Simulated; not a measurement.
Cu₅SnO₂: start and end of a relaxation

This trial cell of Cu₅SnO₂ was written down by chemical analogy (P4/mmm, No. 123). Its size is a guess.

start:

Space group P4/mmm (No. 123). a = 3.900 Å, b = 3.900 Å, c = 6.900 Å, α = 90.00°, β = 90.00°, γ = 90.00°
```
atom  site  symmetry       x       y       z
  Cu    4i      2mm. 0.5000  0.0000  0.2700
  Cu    1d     4/mmm  0.5000  0.5000  0.5000
  Sn    1a     4/mmm  0.0000  0.0000  0.0000
   O    2f      mmm. 0.5000  0.0000  0.0000
```

Level of theory: DFT PBE, scalar-relativistic, plane waves, PAW. Cutoff 420 eV, Gaussian smearing, Γ-centred meshes. Cell and atoms relax first on a coarse mesh, the cell is then made exact in the group found at 0.06 to 0.08 Å, and last on a converged mesh; the steps can't lower the symmetry of their start. Collinear spin, starting moments Cu 1.0 (×5) μB; the moments died out early, so the last step has no spin.

end:

Space group P4/mmm (No. 123). a = 4.316 Å, b = 4.316 Å, c = 6.367 Å, α = 90.00°, β = 90.00°, γ = 90.00°
```
atom  site  symmetry       x       y       z
  Cu    4i      2mm. 0.5000  0.0000  0.3140
  Cu    1d     4/mmm  0.5000  0.5000  0.5000
  Sn    1a     4/mmm  0.0000  0.0000  0.0000
   O    2f      mmm. 0.5000  0.0000  0.0000
```

The symmetry stays P4/mmm (No. 123). The volume per atom grows by 13.0 %, from 13.1 to 14.8 Å³. The shortest distance goes from 1.86 Å (Cu–O) to 2.00 Å (Cu–O). The ratio c/a of the conventional cell changes by a factor of 0.83.

* Volume per atom: 14.82 Å³
* Density: 6.56 g/cm³
* Formation energy: −0.08 eV/atom
* Gap on the 8×8×6 mesh of the 8-atom cell: 0 eV (a metal)

The zero of energy is the elements' standard structures at the same level (O₂ as a molecule); no fitted shifts are applied. The references include grey tin.

The last run used Gaussian smearing of 0.10 eV. An odd number of electrons in the primitive cell allows no gap without spin; a larger cell or a magnetic state could open one. No Hubbard U is applied to the 3d shell of Cu. Symmetry constrained the relaxation, so the result can be a saddle point. Another cell of the same search, in P-3m1, lies 107 meV/atom lower, so this cell isn't the stable form at this level.

Run times: 3 of the runs behind this (PBE cell relaxation; inputs of 8 atoms) took 1.8 to 3.2 min of wall time each, on one thread of Intel Xeon Platinum 8488C (Sapphire Rapids). Launch command: `dft run input.yaml --threads 1 --pin off --max-ram 2560MiB --backend cpu --events-out ev --progress --plain --runs-dir out`. The hosts were shared, and the program was a development build.
